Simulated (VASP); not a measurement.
Input of a VASP 6.6.1 run:

File INCAR:

```
ALGO     = Fast           # electronic algorithm
EDIFF    = 1E-6           # SCF threshold, eV
EDIFFG   = -0.01          # ionic threshold
ENCUT    = 600            # plane-wave cutoff, eV
GGA      = PE             # functional
IBRION   = 2              # ionic algorithm
ISIF     = 3              # what is computed and relaxed
ISMEAR   = 0              # smearing method
LASPH    = T              # aspherical terms in the spheres
LCHARG   = F              # write CHGCAR
LREAL    = F              # projectors in reciprocal space
LWAVE    = F              # write WAVECAR
NELM     = 80             # most SCF steps
NSW      = 100            # ionic steps
PREC     = Accurate       # precision mode
SIGMA    = 0.02           # smearing width, eV
```

The input KPOINTS:

```
k-points
0
Gamma
  12 12 10
```

POSCAR

```
MgSe
1.0
    3.8086763150      0.0000000000      0.0000000000
   -1.9043381575      3.2984104436      0.0000000000
    0.0000000000      0.0000000000      3.4857335212
Mg Se
1 1
Direct
    0.3333333333      0.6666666667      0.5000000000
    0.0000000000      0.0000000000      0.0000000000
```

Potentials or basis: VASP PAW PBE potentials, release 64 (Mg, Se).

Run with:

```console
$ cat potpaw_PBE.64/Mg/POTCAR potpaw_PBE.64/Se/POTCAR > POTCAR
$ mpirun -np 1 vasp_std > vasp.out
```

(1) Predict the relaxed cell.

(2) Estimate the space group after relaxing (to 0.05 Å).

(3) Estimate the relaxed volume.

(4) Estimate the band gap on the k mesh.

Answers

(1) a = 3.804 Å, b = 3.804 Å, c = 3.483 Å, α = 90.00°, β = 90.00°, γ = 120.00°.

(2) P-6m2 (No. 187).

(3) 21.82 Å³/atom.

(4) 0.44 eV, indirect (least direct gap 1.44 eV).

Run time: the PBE cell relaxation behind this (2 atoms in its input) took 44 s on one MPI rank of Intel Xeon Platinum 8488C (Sapphire Rapids). The host was shared, so the time is rough.
